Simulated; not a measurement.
Theory: DFT PBE, scalar-relativistic, plane waves, PAW. All cells share a 420 eV cutoff and Γ-centred k meshes spaced about 0.3 Å⁻¹ or finer (0.25 for metals, 2π included). No spin polarisation.

Temperature and zero-point effects are left out.

Two relaxed structures of LiHf₄Br₂:

A.

```yaml
crystal:
  lattice:
    - [3.22134, 0.00000, 0.00000]
    - [-1.61067, 2.78976, 0.00000]
    - [0.00000, 0.00000, 17.03363]
  atoms:
    - { symbol: Li, position: [0.00000, 0.00000, 0.99926] }
    - { symbol: Hf, position: [0.66667, 0.33333, 0.15245] }
    - { symbol: Hf, position: [0.66667, 0.33333, 0.84718] }
    - { symbol: Hf, position: [0.66667, 0.33333, 0.58585] }
    - { symbol: Hf, position: [0.66667, 0.33333, 0.41451] }
    - { symbol: Br, position: [0.33333, 0.66667, 0.27996] }
    - { symbol: Br, position: [0.00000, 0.00000, 0.71989] }
```

B.

```yaml
crystal:
  lattice:
    - [3.95653, 0.00000, 0.00000]
    - [0.00000, 3.95653, 0.00000]
    - [0.00000, 0.00000, 11.86541]
  atoms:
    - { symbol: Li, position: [0.50000, 0.50000, 0.00000] }
    - { symbol: Hf, position: [0.50000, 0.00000, 0.69032] }
    - { symbol: Hf, position: [0.00000, 0.50000, 0.30967] }
    - { symbol: Hf, position: [0.50000, 0.50000, 0.50000] }
    - { symbol: Hf, position: [0.00000, 0.00000, 0.50000] }
    - { symbol: Br, position: [0.50000, 0.00000, 0.13831] }
    - { symbol: Br, position: [0.00000, 0.50000, 0.86169] }
```

Question: Which would you expect to be lower, and how large is the difference?

Answer: B is lower, by 105 meV/atom. A has space group P3m1 (No. 156), 21.9 Å³/atom and no gap on its mesh; B has space group P-4m2 (No. 115), 26.5 Å³/atom and no gap. Counting Hf or Li atoms around Br (for each partner element, those within 1.25 times its shortest distance or 1.15 times the sum of covalent radii, where it is the nearest in units of that sum or under 1.3; a plus sign parts groups by distance over the sum of covalent radii), A has Br 6 and B has Br 2+4. The lower one is the more open, so pressure narrows the difference. In A, Li has 6 Hf at 3.19–3.20 Å and 6 Li at 3.22 Å; Hf on its first site is surrounded by 3 Br at 2.86 Å, 3 Li at 3.20 Å and 6 Hf at 3.22 Å; around Br on its first site lie 6 Hf at 2.86–2.95 Å and 6 Br at 3.22 Å; 4 more sites not described. In B, Li is surrounded by 4 Br at 2.57 Å; Hf on a site of symmetry 2mm has 4 Hf at 3.00 Å; Br is surrounded by 2 Li at 2.57 Å and 4 Hf at 3.46 Å; 2 more sites not described. Both come from trial cells of a structure search, whose lowest cell (P2/m, 25.9 Å³/atom) lies 98 meV/atom below the lower of the two.

These runs have no spin–orbit coupling, which can matter for Hf. In P3m1, P-4m2 an odd number of electrons in the primitive cell allows no gap without spin; a larger cell or a magnetic state could open one. A magnetic state wasn't ruled out in cells without spin, among them P3m1, P-4m2. Cells relaxed within their symmetry can be saddle points. Some structure types and database cells were kept out of the candidates from the start, so a known form may be missing.

Run times: 3 of the runs behind this (PBE cell relaxation; inputs of 7 atoms) took 5.2 to 8.8 min of wall time each, on one thread of Arm Neoverse V2. Launch command: `dft run input.yaml --threads 1 --pin off --max-ram 2560MiB --backend cpu --events-out ev --progress --plain --runs-dir out`. The hosts were shared, and the program was a development build.
